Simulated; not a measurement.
## Strain and the gap of SbSCl (Janus 1T monolayer)

SbSCl as a Janus 1T monolayer, relaxed with r2SCAN. The sheet's in-plane cell has a = 3.917 Å, b = 3.917 Å (γ = 120.0°), and its outermost atoms lie 3.15 Å apart along the normal. Around Sb lie 3 S at 2.66 Å and 3 Cl at 2.86 Å; around S lie 3 Sb at 2.66 Å; around Cl lie 3 Sb at 2.86 Å.

The axes x, y and z are those of this cell:
```yaml
crystal:
  lattice:
    - [3.91653, 0.00000, 0.00000]
    - [-1.95826, 3.39181, 0.00000]
    - [0.00000, 0.00000, 29.60643]
  atoms:
    - { symbol: Sb, position: [0.00000, 0.00000, 0.30781] }
    - { symbol: S, position: [0.33333, 0.66667, 0.35530] }
    - { symbol: Cl, position: [0.66667, 0.33333, 0.24885] }
```
Two periodic directions, a and b.

Unstrained: PBE gives an indirect gap of 1.417 eV, from Γ–K (0.34 of the way from Γ) to Γ; the least direct gap is 1.873 eV at Γ. r2SCAN gives an indirect gap of 1.664 eV, from Γ–K (0.34 of the way from Γ) to Γ; the least direct gap is 2.104 eV at Γ. The HSE06 gap is indirect, 2.060 eV (Γ–K (0.34 of the way from Γ) to Γ), below the direct gap of 2.511 eV at Γ. Meshes: PBE 12×12×1, r2SCAN 12×12×1, HSE06 6×6×1. Strains are changes of length per length. After each strain the atoms were relaxed again with r2SCAN within the symmetry that the strain leaves, so tilts or polar shifts that break it weren't tested; points keep the names that they have in the unstrained zone. All values are calculated for a non-magnetic cell, which may be hypothetical.

Changes of the least gap in eV (an overlap counts as a negative gap):
```
                 strain  area change (%)  space group     PBE  r2SCAN   HSE06  energy rise, r2SCAN (meV/atom)
in-plane biaxial +4.0 %             +8.2            –  -0.189  -0.215  -0.191                            21.6
in-plane biaxial +1.5 %             +3.0            –  -0.077  -0.088  -0.077                             3.2
uniaxial -5.0 % along y             -5.0            –  +0.053  +0.061       –                            13.8
```

In-plane biaxial +4.0 %. HSE06: the gap goes from 2.060 to 1.869 eV (-0.191 eV); the edges go from Γ–K (0.34) → Γ to Γ–K (0.39) → Γ. Stress change with r2SCAN, compression positive: xx -1.80, yy -1.80 N/m.

In-plane biaxial +1.5 %. HSE06: the gap goes from 2.060 to 1.983 eV (-0.077 eV); the edges go from Γ–K (0.34) → Γ to Γ–K (0.36) → Γ. Stress change with r2SCAN, compression positive: xx -0.74, yy -0.74 N/m.

Uniaxial -5.0 % along y, other directions held. r2SCAN: the gap goes from 1.664 to 1.725 eV (+0.061 eV); the edges go from Γ–K (0.34) → Γ to Γ–K (0.36) → Γ. Stress change with r2SCAN, compression positive: xx +0.82, yy +2.07 N/m.

No spin-orbit coupling is included; it can move band edges with weight on the heavy atoms by tenths of an eV.

Where an edge lies off the special points, it is a point of the mesh or the k point where a search put PBE's edge or least direct gap, reused for the other functionals, whose own edges may lie a little apart.

The meshes of the hybrids are coarse, so their gaps aren't converged to the digits shown.

Wall-clock times with 3 atoms in the input: PBE single point (4 runs), 9.5 to 25 s each; r2SCAN single point (4 runs), 23 to 49 s each; HSE06 single point (3 runs), 4.3 to 5 min each. They ran on 4 threads of Intel Xeon at 2.5 GHz (Skylake/Cascade Lake). Launch command: `dft run input.yaml --threads 4 --pin off --max-ram 5529MiB --backend cpu --events-out ev --progress --plain --runs-dir out`. Each time covers all that its run computed. The hosts were shared, so the times are rough. The program was a development build.
